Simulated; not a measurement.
Computed with an electronic-structure code (plane waves, PAW, 420 eV cutoff): PBE, scalar-relativistic, no spin polarisation, Γ-centred 10×10×10 mesh, 0.05 eV Gaussian smearing; PAW files: the program's generated set soft_2.

A crystal of composition XN, relaxed at this level of theory, gives this pattern between 10° and 80°.

Cu Kα1 powder pattern (kinematic, no thermal factors).
| 2θ (°) | relative intensity |
| --- | --- |
| 27.50 | 100 |
| 31.86 | 40 |
| 45.68 | 44 |
| 54.15 | 45 |
| 56.77 | 11 |
| 66.59 | 7 |
| 73.48 | 18 |
| 75.72 | 14 |

Problem. Which lattice and cell does the pattern come from?

Solution. Cubic, space group F-43m (No. 216), a = 5.613 Å, b = 5.613 Å, c = 5.613 Å, α = 90.00°, β = 90.00°, γ = 90.00°. The line positions fix the lattice at most, not the space group, and lines under 1 % of the strongest aren't listed; this is the group of the computed cell.

A compound XN has these computed properties.

```
Band gap                                              : 1.17 eV
Smallest direct gap                                   : 2.25 eV
Bader charges                                         : X 1.70; N -1.70 e
f electrons (orthogonalised atomic orbitals)          : X 0.26
Formation energy from the elements (0 K, uncorrected) : -1.23 eV/atom
Bulk modulus (Birch–Murnaghan)                        : 86 GPa
Pressure derivative B0′                               : 3.7
Shear modulus (Hill)                                  : 19.7 GPa
Young's modulus                                       : 55 GPa
Poisson's ratio                                       : 0.39
Elastically stable                                    : yes
```

Sites: X on 4a, N on 4d.

Problem. Which element is X?
A. La
B. Ba
C. Ce
D. Cs

Solution. A. X is La, so the compound is LaN.

This is a trial structure; measured cells of the compound in the Crystallography Open Database are in space group Fm-3m (rock salt).

Kohn–Sham gaps of semilocal functionals lie under measured ones, often by a third or more. For elements this heavy, spin–orbit coupling would shift levels and gaps; it isn't included here.

Wall time of the runs with 2 atoms in the input, where recorded: PBE single point (8 runs), 2.2 to 20 s each; PBE elastic-constant run, 66 s. They ran on 2 threads of Arm Neoverse N1. Launch command: `dft run input.yaml --threads 2 --pin off --max-ram 2662MiB --backend cpu --events-out ev --progress --plain --runs-dir out`. This isn't a like-for-like benchmark. The hosts were shared with other jobs. The program was a development build.
